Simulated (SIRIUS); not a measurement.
RuN:

```
Ru N
1.0
     0.00000    2.25483    2.25483
     2.25483    0.00000    2.25483
     2.25483    2.25483    0.00000
Ru N
1 1
Direct
  0.50000 0.50000 0.50000
  0.00000 0.00000 0.00000
```

The cell comes from a database or a generator and needn't be the stable form of this composition.

```yaml
Program: SIRIUS 7.10.0
Task: single point
Functional: PBE
Potentials_or_basis: PseudoDojo 0.4.1 PBE standard (scalar relativistic)
Cutoff: 1152 eV
Density_cutoff: 4606 eV
k_mesh: 10 × 10 × 10
Occupations: fermi-dirac, width 0.05 eV
Spin: no spin polarisation
```

On this cell: pressure -30.0 GPa; largest force zero by symmetry; band gap on the k mesh none (metal or under the smearing width).

The same run follows on a disturbed copy (atoms moved at random, drawn with an rms of 0.05 Å):

```
CELL_PARAMETERS angstrom
0.00000 2.25483 2.25483
2.25483 0.00000 2.25483
2.25483 2.25483 0.00000
ATOMIC_POSITIONS crystal
Ru 0.50538 0.49032 0.49995
N 0.00540 0.00823 0.00034
```

Q: What does the disturbed cell give?

A: The energy (extrapolated to zero smearing) moves by -6.8 meV/atom; pressure -29.7 GPa; largest force 0.501 eV/Å; band gap on the k mesh none (metal or under the smearing width).

Forces on the atoms (eV/Å):
```
Ru  -0.357 -0.008 -0.350
N    0.358  0.008  0.350
```

The energy falls, though the first cell shows no forces: that form is unstable against this distortion, unless noise or another electronic state is at work.

Caveats: the pressure on the cell as given is tens of GPa (some runs).

Time and hardware: of two timed runs behind this (PBE single point; inputs of 2 atoms), the shorter needed 44 s of wall time and the longer 7.2 min, on one thread of Arm Neoverse V1. The hosts were shared, so the times are rough.
